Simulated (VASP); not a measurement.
The system is HoTe.

```xyz
2
Lattice="0.0000 3.0360 3.0360 3.0360 0.0000 3.0360 3.0360 3.0360 0.0000" Properties=species:S:1:pos:R:3 pbc="T T T"
Ho    3.0360    3.0360    3.0360
Te    0.0000    0.0000    0.0000
```

The cell comes from a database or a generator and needn't be the stable form of this composition.

Base run:

* Program: VASP 6.6.1
* Functional: r2SCAN
* Potentials or basis: VASP PAW PBE potentials, release 64 (Ho, Te)
* Cutoff: 520 eV
* k mesh: 5 × 5 × 5
* Occupations: gaussian, width 0.05 eV
* Spin: collinear spin, ferromagnetic start
* Starting moments: [4.0, 0.0] μB
* Hubbard terms: Ho f U = 6 eV

Its results: pressure 2.1 GPa; site moments Ho +4.01; Te -0.02 μB.

Question: The run is repeated on the same cell with these changes: hubbard terms from Ho f U = 6 eV to Ho f U = 3 eV; fixed moment from none to 0 μB. What comes out?

Answer: Pressure 4.1 GPa; site moments Ho -0.49; Te +0.09 μB.

Caveats: the magnetic or orbital state may not be the lowest; the PAW data sets were made with another functional, which shifts forces and pressure a little; the moment is held away from its start (some runs); the total moment is fixed, so each spin has its own Fermi level (some runs).

Timing: of two timed runs behind this (r2SCAN+U single point; inputs of 2 atoms), the shorter needed 2.2 min of wall time and the longer 11 min, on one MPI rank of AMD EPYC 9R45 (Zen 5). Launch command: `mpirun -np 1 vasp_std > vasp.out`. The hosts were shared with other jobs.
